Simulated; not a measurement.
The following input was run with an electronic-structure code.

```yaml
crystal:
  lattice:
    - [4.4431004853, 0.0, 0.0]
    - [-2.2215502426, 3.8478378919, 0.0]
    - [0.0, 0.0, 32.0]
  atoms:
    - { symbol: Si, position: [0.3333333333, 0.6666666667, 0.5106664678] }
    - { symbol: Sn, position: [0.6666666667, 0.3333333333, 0.4897628212] }
    - { symbol: F, position: [0.3333333333, 0.6666666667, 0.5618428394] }
    - { symbol: F, position: [0.6666666667, 0.3333333333, 0.4289778715] }
  periodic: [true, true, false]
basis:
  ecutwfc: 420
kpoints:
  mp_grid: { grid: [9, 9, 1] }
  band_path:
    path:
      - [0, 0, 0]
      - [0.5, 0, 0]
      - [0.333333333333, 0.333333333333, 0]
      - [0, 0, 0]
    npoints: 8
hamiltonian:
  xc: pbe
  dispersion: d3bj
scf:
  occupations: { method: gaussian, width: 0.02 }
output:
  forces: true
  stress: true
  eigenvalues: true
efield:
  axis: 3
  amplitude: 0.35
```

It can be run as
```bash
dft run input.yaml --threads 1 --pin off --backend cpu --events-out ev --progress --plain --runs-dir out  # memory cap (--max-ram) not shown
```

The calculation used DFT PBE+D3(BJ), scalar-relativistic, plane waves, PAW.

Part of what the program printed, abridged (iterations and final results):

```
SCF iter   1: F=—  HF=-8279.114828 eV  |F-HF|=—  |Δ(HF+E_count)|=         —  Δρ=3.35e-2  dr2=6.10e0  ethr=3.10e-3  p=0.240 e·Å  V_vac-E_F(+/−)=7.81/4.28 eV  ⟨swp⟩=11.1  Hψ=1786  notcnv=0
efield: sawtooth ramp at fractional position 0.7767 (placed from the atoms, in the widest stretch of the axis that holds none; the zero of the levels goes with the place), width 0.4375; the density the first Hamiltonian is built on has a dipole p = 0.240 e·Å; `efield.dipole_correction` is off, so that where the cell repeats along the axis the dipole's images put a field D = 7.94e-2 V/Å through it; the planar-averaged density in the ramp window peaks in size at 1.1e-3 e/Å³
SCF iter   2: F=—  HF=-8277.766964 eV  |F-HF|=—  |Δ(HF+E_count)|=    1.35e0  Δρ=2.47e-2  dr2=1.67e0  ethr=3.10e-3  p=0.304 e·Å  V_vac-E_F(+/−)=8.24/5.39 eV  ⟨swp⟩=4.4  Hψ=740  notcnv=0
SCF iter   3: F=—  HF=-8277.414089 eV  |F-HF|=—  |Δ(HF+E_count)|=   3.53e-1  Δρ=6.76e-3  dr2=2.23e-1  ethr=3.10e-3  p=0.254 e·Å  V_vac-E_F(+/−)=8.11/4.74 eV  ⟨swp⟩=3.2  Hψ=658  notcnv=0
SCF iter   4: F=—  HF=-8277.422934 eV  |F-HF|=—  |Δ(HF+E_count)|=   8.84e-3  Δρ=5.93e-3  dr2=2.27e-1  ethr=6.97e-4  p=0.334 e·Å  V_vac-E_F(+/−)=7.69/5.16 eV  ⟨swp⟩=4.5  Hψ=684  notcnv=0
SCF iter   5: F=—  HF=-8277.381538 eV  |F-HF|=—  |Δ(HF+E_count)|=   4.14e-2  Δρ=1.12e-3  dr2=8.22e-3  ethr=6.97e-4  p=0.285 e·Å  V_vac-E_F(+/−)=7.89/4.85 eV  ⟨swp⟩=3.8  Hψ=551  notcnv=0
SCF iter   6: F=—  HF=-8277.379957 eV  |F-HF|=—  |Δ(HF+E_count)|=   1.58e-3  Δρ=1.93e-4  dr2=1.58e-4  ethr=2.57e-5  p=0.274 e·Å  V_vac-E_F(+/−)=7.90/4.75 eV  ⟨swp⟩=3.5  Hψ=515  notcnv=0
SCF iter   7: F=—  HF=-8277.380059 eV  |F-HF|=—  |Δ(HF+E_count)|=   1.03e-4  Δρ=1.05e-4  dr2=3.53e-5  ethr=4.93e-7  p=0.275 e·Å  V_vac-E_F(+/−)=7.90/4.75 eV  ⟨swp⟩=3.2  Hψ=510  notcnv=0
SCF iter   8: F=—  HF=-8277.380003 eV  |F-HF|=—  |Δ(HF+E_count)|=   5.62e-5  Δρ=1.01e-5  dr2=4.61e-7  ethr=1.10e-7  p=0.275 e·Å  V_vac-E_F(+/−)=7.90/4.75 eV  ⟨swp⟩=2.8  Hψ=487  notcnv=0
SCF iter   9: F=-8277.380003 eV  HF=-8277.380003 eV  |F-HF|=1.05e-8  |Δ(HF+E_count)|=   4.09e-7  Δρ=3.56e-6  dr2=5.50e-8  ethr=3.13e-10  p=0.275 e·Å  V_vac-E_F(+/−)=7.89/4.75 eV  ⟨swp⟩=12.8  Hψ=1703  notcnv=0
SCF 1 converged in 9 iterations: F = -8277.380003 eV  dr2 = 5.50e-8
efield: sawtooth ramp at fractional position 0.7767 (kept from the solve that this one continues, or follows in the run), width 0.4375; the density the first Hamiltonian is built on has a dipole p = 0.275 e·Å; `efield.dipole_correction` is off, so that where the cell repeats along the axis the dipole's images put a field D = 9.09e-2 V/Å through it; the planar-averaged density in the ramp window peaks in size at 1.6e-6 e/Å³
SCF converged after 9 iterations
Free energy (F): -8277.380003 eV
Harris-Foulkes:  -8277.380003 eV  (|F-HF|=1.05e-8)
Internal energy: -8277.380003 eV  (E = F + TS)
E sigma→0 (E₀):  -8277.380003 eV
Fermi energy:    -6.445596 eV
Dipole field:    D = 0.090891 V/Å  (p = 0.274798 e·Å, saw-weighted)
Work function:   not extracted (applied field tilts the vacuum); planar V_es + V_field profile in the machine report
Levels:          The Fermi level and band energies are counted from a zero that moves with the ramp; work functions are not
--- Per-component energies (eV) ---
  E_band       = -601.189948
  E_kinetic    = 638.690997
  E_local      = -37075.597508  (includes V_loc(G=0)·N_el)
  E_nonlocal   = 140.341390
  E_hartree    = 18267.002093
  E_xc         = -594.709079
  E_vxc        = -343.987953  (∫ρ·V_xc dr)
  E_paw        = -5052.779096  (= ΣΔE_a)
  E_vpaw       = -494.349050  (= ΣTr[D̂ρ^β])
  E_aug_tail   = 0.004115  (compensation charges beyond the density's cutoff)
  E_efield     = -0.096179  (sawtooth field / dipole correction)
  E_vefield    = -0.298239  (∫n·V_field dr)
  E_ewald      = 15400.103809
  E_disp       = -0.340545  (pairwise vdW)
  E_smearing   =  0.000000  (= −TS)
--- Forces (eV/Å), atoms counted from 1 ---
  atom   1  Si     0.00000000     0.00000000     0.20023115
  atom   2  Sn     0.00000000     0.00000000     0.23234638
  atom   3  F      0.00000000     0.00000000    -0.22546027
  atom   4  F      0.00000000     0.00000000    -0.20711570
--- 2D stress c σ (N/m, compression-positive) ---
        0.042597       0.000000       0.000000
        0.000000       0.042597       0.000000
        0.000000       0.000000       0.000000
  P = ½ c Tr σ = 0.0426 N/m
--- Band table (eV; the first three rows and the last of 12) ---
  k-point 0: bands = ["-31.1394", "-29.6423", "-27.6945", "-27.6945", "-27.6715", "-27.6715", "-27.0868", "-16.2096", "-13.4255", "-11.9500", "-11.9500", "-10.9972", "-10.0192", "-10.0192", "-6.6525", "-6.6525", "-6.2394", "-4.8166", "-3.1020", "-3.1020"]
  k-point 1: bands = ["-31.1389", "-29.6419", "-27.6950", "-27.6939", "-27.6717", "-27.6708", "-27.0852", "-16.1219", "-13.4402", "-11.9750", "-11.9595", "-11.0135", "-10.0496", "-10.0289", "-7.7397", "-6.8323", "-5.4771", "-4.4967", "-3.0791", "-2.7029"]
  k-point 2: bands = ["-31.1376", "-29.6411", "-27.6960", "-27.6925", "-27.6723", "-27.6686", "-27.0812", "-15.8688", "-13.4974", "-12.0357", "-11.9836", "-11.1019", "-10.1319", "-10.0540", "-8.8431", "-7.1875", "-5.0375", "-4.3044", "-2.2453", "-1.7084"]
  k-point 11: bands = ["-31.1346", "-29.6390", "-27.6964", "-27.6921", "-27.6698", "-27.6669", "-27.0717", "-14.8253", "-13.9740", "-12.1975", "-11.9461", "-11.7377", "-10.3249", "-10.1954", "-9.8544", "-8.6777", "-2.6380", "-2.6368", "-1.9487", "-0.7277"]
```

The run converged.

Run time: the PBE+D3(BJ) single point behind this (4 atoms in its input) took 35 s on one thread (processor not recorded). The program was a development build.
